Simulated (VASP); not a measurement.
# Mo: grain boundary Sigma 5(310)

Mo, interface, 40 atoms in the cell. PBE, bicrystal; PAW potentials Mo_sv (PBE set).

Boundary: Sigma 5(310).

## Input

INCAR.step1:
```
SYSTEM = Mo
  PREC = Accurate
  ENCUT = 370
  EDIFF = 1E-7
  ISMEAR = 1
  SIGMA = 0.15
  ALGO = Normal
  LREAL = .FALSE.
  LASPH = .TRUE.
  NELM = 100
  LWAVE = .FALSE.
  LCHARG = .FALSE.
  IBRION = 2
  NSW = 30
  ISIF = 3
  EDIFFG = -0.005
  KPAR = 4
```

INCAR.step2, as INCAR.step1 but for:
```
- EDIFF = 1E-7
- IBRION = 2
- NSW = 30
- ISIF = 3
- EDIFFG = -0.005
+ EDIFF = 1E-6
```

INCAR.step3, as INCAR.step2 but for:
```
- LREAL = .FALSE.
+ LREAL = Auto
+ NCORE = 1
+ IBRION = 2
+ NSW = 50
+ ISIF = 3
+ LATTICE_CONSTRAINTS = .FALSE. .FALSE. .TRUE.
+ EDIFFG = -0.03
```

KPOINTS.step1:
```
k-points
0
Gamma
  15 15 15
```

KPOINTS.step2:
```
k-points
0
Gamma
  16 16 16
```

KPOINTS.step3:
```
k-points
0
Gamma
  10 4 1
```

POSCAR.step1:
```
Mo
1.0
   -1.5838089700      1.5838089700      1.5838089700
    1.5838089700     -1.5838089700      1.5838089700
    1.5838089700      1.5838089700     -1.5838089700
Mo
1
Direct
    0.0000000000      0.0000000000      0.0000000000
```

POSCAR.step2:
```
Mo
1.0
   -1.5791220065      1.5791220065      1.5791220065
    1.5791220065     -1.5791220065      1.5791220065
    1.5791220065      1.5791220065     -1.5791220065
Mo
1
Direct
    0.0000000000      0.0000000000      0.0000000000
```

POSCAR.step3:
```
Mo
1.0
    3.1582440131      0.0000000000      0.0000000000
    0.0000000000      9.9872444880      0.0000000000
    0.0000000000      0.0000000000     20.2744889759
Mo
40
Direct
    0.0000000000      0.7000000000      0.0492601540
    0.5000000000      0.9000000000      0.0985203080
    0.0000000000      0.8000000000      0.1970406160
    0.0000000000      0.9000000000      0.3448210780
    0.5000000000      0.5000000000      0.0000000000
    0.0000000000      0.4000000000      0.0985203080
    0.5000000000      0.6000000000      0.1477804620
    0.0000000000      0.5000000000      0.2463007700
    0.5000000000      0.7000000000      0.2955609240
    0.0000000000      0.6000000000      0.3940812320
    0.5000000000      0.8000000000      0.4433413860
    0.0000000000      0.0000000000      0.0000000000
    0.5000000000      0.2000000000      0.0492601540
    0.0000000000      0.1000000000      0.1477804620
    0.5000000000      0.3000000000      0.1970406160
    0.0000000000      0.2000000000      0.2955609240
    0.5000000000      0.4000000000      0.3448210780
    0.0000000000      0.3000000000      0.4433413860
    0.5000000000      0.0000000000      0.2463007700
    0.5000000000      0.1000000000      0.3940812320
    0.5000000000      0.5000000000      0.4926015400
    0.0000000000      0.0000000000      0.4926015400
    0.0000000000      0.7000000000      0.9433413860
    0.5000000000      0.9000000000      0.8940812320
    0.0000000000      0.8000000000      0.7955609240
    0.0000000000      0.9000000000      0.6477804620
    0.0000000000      0.4000000000      0.8940812320
    0.5000000000      0.6000000000      0.8448210780
    0.0000000000      0.5000000000      0.7463007700
    0.5000000000      0.7000000000      0.6970406160
    0.0000000000      0.6000000000      0.5985203080
    0.5000000000      0.8000000000      0.5492601540
    0.5000000000      0.2000000000      0.9433413860
    0.0000000000      0.1000000000      0.8448210780
    0.5000000000      0.3000000000      0.7955609240
    0.0000000000      0.2000000000      0.6970406160
    0.5000000000      0.4000000000      0.6477804620
    0.0000000000      0.3000000000      0.5492601540
    0.5000000000      0.0000000000      0.7463007700
    0.5000000000      0.1000000000      0.5985203080
```

Commands (each step's output is kept before the next begins):
```
cat potpaw_PBE.64/Mo_sv/POTCAR > POTCAR
cp INCAR.step1 INCAR
cp KPOINTS.step1 KPOINTS
cp POSCAR.step1 POSCAR
mpirun -np 4 vasp_std > vasp.out
rm WAVECAR CHG
cp INCAR.step2 INCAR
cp KPOINTS.step2 KPOINTS
cp POSCAR.step2 POSCAR
mpirun -np 4 vasp_std > vasp.out
rm WAVECAR CHG
cp INCAR.step3 INCAR
cp KPOINTS.step3 KPOINTS
cp POSCAR.step3 POSCAR
mpirun -np 4 vasp_std > vasp.out
```

## Result

- Boundary energy (J/m²): 1.87
- Excess volume per area (Å): 0.25
- Boundary area a cell (Å²): 31.54
- Atoms: 40

Limits: one relative shift of the grains was tried, so another may lie lower; the crystal and the boundary were run on different k meshes, whose errors don't cancel in full.

VASP 6.6.1 took 8816 s on 4 cores (Intel Xeon 6975P-C (Granite Rapids)), a shared host.
